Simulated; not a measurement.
Computed with DFT PBE, scalar-relativistic, plane waves, PAW. Settings: cutoff 420 eV, Γ-centred meshes spaced at most about 0.3 Å⁻¹, and about 0.25 Å⁻¹ or finer for metals (2π included), Gaussian smearing. No spin polarisation.

Temperature and zero-point effects are left out.

Question: Which of these relaxed structures of Al₃BSb₂ is the lowest in energy?
1.

```
Al B Sb
1.0
     6.09045   -3.27242    0.00000
     6.09045    3.27242    0.00000
     0.00000    0.00000    7.05551
Al B Sb
6 2 4
Direct
  0.85001 0.42463 0.10056
  0.57537 0.14999 0.10056
  0.10455 0.89545 0.19096
  0.42463 0.85001 0.60056
  0.14999 0.57537 0.60056
  0.89545 0.10455 0.69096
  0.86370 0.13630 0.98317
  0.13630 0.86370 0.48317
  0.84162 0.47119 0.48238
  0.52881 0.15838 0.48238
  0.15838 0.52881 0.98238
  0.47119 0.84162 0.98238
```

2.

```
Al B Sb
1.0
     5.78315   -1.90259    0.00000
     5.78315    1.90259    0.00000
    -4.05150    0.00000    5.72530
Al B Sb
3 1 2
Direct
  0.96407 0.96407 0.55221
  0.74012 0.74012 0.61249
  0.23259 0.23259 0.32896
  0.15089 0.15089 0.55716
  0.57653 0.57653 0.96486
  0.33580 0.33580 0.98433
```

3.

```
Al B Sb
1.0
     1.79871    1.03848   10.91223
    -1.79871    1.03848   10.91223
     0.00000   -2.07697   10.91223
Al B Sb
3 1 2
Cartesian
  0.0000 0.0000 6.3147
  0.0000 0.0000 26.4220
  0.0000 0.0000 0.0000
  0.0000 0.0000 16.3683
  0.0000 0.0000 9.1020
  0.0000 0.0000 23.6347
```

4.

```
Al B Sb
1.0
    -2.07380    2.07380    8.22107
     2.07380   -2.07380    8.22107
     2.07380    2.07380   -8.22107
Al B Sb
3 1 2
Direct
  0.96046 0.46046 0.50000
  0.53954 0.03954 0.50000
  0.25000 0.75000 0.50000
  0.00000 0.00000 0.00000
  0.64980 0.64980 0.00000
  0.35019 0.35019 0.00000
```

5.

```
Al B Sb
1.0
     2.14010   -9.22517    0.00000
     2.14010    9.22517    0.00000
     0.00000    0.00000    3.28545
Al B Sb
3 1 2
Direct
  0.07442 0.92558 0.50000
  0.92558 0.07442 0.50000
  0.50000 0.50000 0.00000
  0.00000 0.00000 0.00000
  0.66615 0.33385 0.50000
  0.33385 0.66615 0.50000
```

Answer: 5. The next of these, cell 3, lies 58 meV/atom higher. Forms: cell 5 Cmmm; cell 3 R-3m; cell 1 Cmc2_1; cell 4 I-4m2; cell 2 Cm. Counting B or Sb atoms around Al (for each partner element, those within 1.25 times its shortest distance or 1.15 times the sum of covalent radii, where it is the nearest in units of that sum or under 1.3; a plus sign parts groups by distance over the sum of covalent radii; a slash parts the counts of unlike sites): cell 5 has Al 2/4; cell 3 has Al 4/6; cell 1 has Al 4; cell 4 has Al 4; cell 2 has Al 3+1/4. Cell 2 holds Sb–Sb pairs (shortest 2.87 Å) (bonds between like non-metal atoms; other contacts aren't counted). Origin: cell 1, cell 2, cell 4 and cell 5, invented; cell 3, invented, then shaken at random and relaxed again. Even the lowest of the cells shown lies +0.07 eV/atom against the elements.

The k mesh leaves some 4 meV/atom of noise in the energy of each metallic cell. No dispersion correction is applied, so the spacing and binding between layers, chains or molecules are poorly described (Cmmm), and this can change margins and order among such cells. These runs have no spin–orbit coupling, which can matter for Sb. Cells relaxed within their symmetry can be saddle points. Some structure types and database cells were kept out of the candidates from the start, so a known form may be missing.
